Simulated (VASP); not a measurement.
The system is PrO.

```
Pr O
1.0
     0.00000    2.40583    2.40583
     2.40583    0.00000    2.40583
     2.40583    2.40583    0.00000
Pr O
1 1
Direct
  0.50000 0.50000 0.50000
  0.00000 0.00000 0.00000
```

The cell comes from a database or a generator and needn't be the stable form of this composition.

Base run:

- Program: VASP 6.6.1
- Functional: PBE
- Potentials or basis: VASP PAW PBE potentials, release 64 (Pr, O)
- Cutoff: 520 eV
- k mesh: 7 × 7 × 7
- Occupations: gaussian, width 0.05 eV
- Spin: collinear spin, ferromagnetic start
- Starting moments: [2.0, 0.0] μB
- Hubbard terms: Pr f U = 4 eV

Its results: band gap on the k mesh none (metal or under the smearing width); pressure 32.0 GPa; net moment 2.40 μB per cell; site moments Pr +2.18; O -0.05 μB.

Task: The run is repeated on the same cell with these changes: hubbard terms from Pr f U = 4 eV to none; further incar settings from ALGO = Normal; EDIFF = 1e-06; NBANDS = 20 to ALGO = Normal; EDIFF = 1e-06. What comes out?

Result: Band gap on the k mesh none (metal or under the smearing width); pressure 19.5 GPa; net moment 2.24 μB per cell; site moments Pr +1.96; O -0.06 μB.

Caveats: the magnetic or orbital state may not be the lowest; spin-orbit coupling is left out, which moves the levels of the heavy elements; the pressure on the cell as given is tens of GPa (some runs); so large a pressure means that the cell lies far from this level's equilibrium, or that cutoff or potentials fall short (some runs); without U or exact exchange the f levels are misplaced, which can close gaps and shift moments and volumes (some runs).

Wall-clock times with 2 atoms in the input: PBE+U single point, 42 s; PBE single point, 3.3 min. They ran on one MPI rank of Intel Xeon 6975P-C (Granite Rapids). Launch command: `mpirun -np 1 vasp_std > vasp.out`. The times give a sense of scale, and aren't a controlled comparison. The hosts were shared with other jobs.
